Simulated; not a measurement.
Method: DFT PBE, scalar-relativistic, plane waves, PAW. All cells share a 420 eV cutoff and Γ-centred k meshes spaced at most about 0.3 Å⁻¹ (about 0.25 or finer for metals, 2π included). No spin polarisation.

Each guess is relaxed in cell and atoms at zero pressure, on a coarse mesh first where it starts far from rest and then on a converged one. The steps can't lower the symmetry of the start, but it can rise. Energies are static (0 K, no zero-point motion).

Two unrelaxed guesses for SiBr₇:

A.

```cif
data_structure
_symmetry_space_group_name_H-M 'Fm-3m'
_symmetry_Int_Tables_number 225
_cell_length_a 9.9003
_cell_length_b 9.9003
_cell_length_c 9.9003
_cell_angle_alpha 90.000
_cell_angle_beta 90.000
_cell_angle_gamma 90.000
_cell_volume 970.39
loop_
_atom_site_label
_atom_site_type_symbol
_atom_site_symmetry_multiplicity
_atom_site_Wyckoff_symbol
_atom_site_fract_x
_atom_site_fract_y
_atom_site_fract_z
_atom_site_occupancy
Si1 Si 4 b 0.50000 0.00000 0.00000 1
Br1 Br 4 a 0.00000 0.00000 0.00000 1
Br2 Br 24 d 0.75000 0.00000 0.75000 1
```

B.

```cif
data_structure
_symmetry_space_group_name_H-M 'R-3m:H'
_symmetry_Int_Tables_number 166
_cell_length_a 7.6010
_cell_length_b 7.6010
_cell_length_c 15.3202
_cell_angle_alpha 90.000
_cell_angle_beta 90.000
_cell_angle_gamma 120.000
_cell_volume 766.54
loop_
_atom_site_label
_atom_site_type_symbol
_atom_site_symmetry_multiplicity
_atom_site_Wyckoff_symbol
_atom_site_fract_x
_atom_site_fract_y
_atom_site_fract_z
_atom_site_occupancy
Si1 Si 3 a 0.00000 0.00000 0.00000 1
Br1 Br 18 g 0.60714 0.66667 0.16667 1
Br2 Br 3 b 0.33333 0.66667 0.16667 1
```

Question: Do they relax into the same structure? If not, which is lower?

Answer: No. B ends lower, by 189 meV/atom. A: Fm-3m at 30.3 Å³/atom → Fm-3m at 25.7 Å³/atom; B: R-3m at 31.9 Å³/atom → R-3m at 32.0 Å³/atom. Counting Br atoms around Si (those within 1.25 times the shortest such distance or 1.15 times the sum of covalent radii, 1.27 where that leaves under three; the shortest distance is added where it exceeds 1.18 times the sum of covalent radii), the end of A has Si 12 from 3.3 Å and the end of B has Si 12 from 3.4 Å. The end of B holds Br–Br pairs (shortest 2.49 Å); in the end of A the shortest Br–Br distance is 3.31 Å. End of A. Conventional cell: a = 9.366 Å. Si has 12 Br at 3.31 Å (long against the sum of covalent radii); around Br on a site of symmetry m-3m lie 12 Br at 3.31 Å; around Br on a site of symmetry mmm lie 10 Br at 3.31 Å and 2 Si at 3.31 Å. End of B. Conventional cell: a = 8.983 Å, c = 11.002 Å. Si has 12 Br at 3.41 Å (long against the sum of covalent radii); around Br on a site of symmetry 2 lie 1 Br at 2.49 Å, 3 Br at 3.25 Å and 2 Si at 3.41 Å; Br on a site of symmetry -3m is surrounded by 6 Br at 3.25 Å.

Ends held by symmetry can be saddle points. Even the lowest of the cells shown lies +0.40 eV/atom against the elements. Weakly bound directions are ill-defined at this level, which has no dispersion term (R-3m), and this can change margins and order among such cells. In R-3m, Fm-3m an odd number of electrons in the primitive cell allows no gap without spin; a larger cell or a magnetic state could open one. Some types were kept out of the candidates beforehand, so the set may lack a known form.
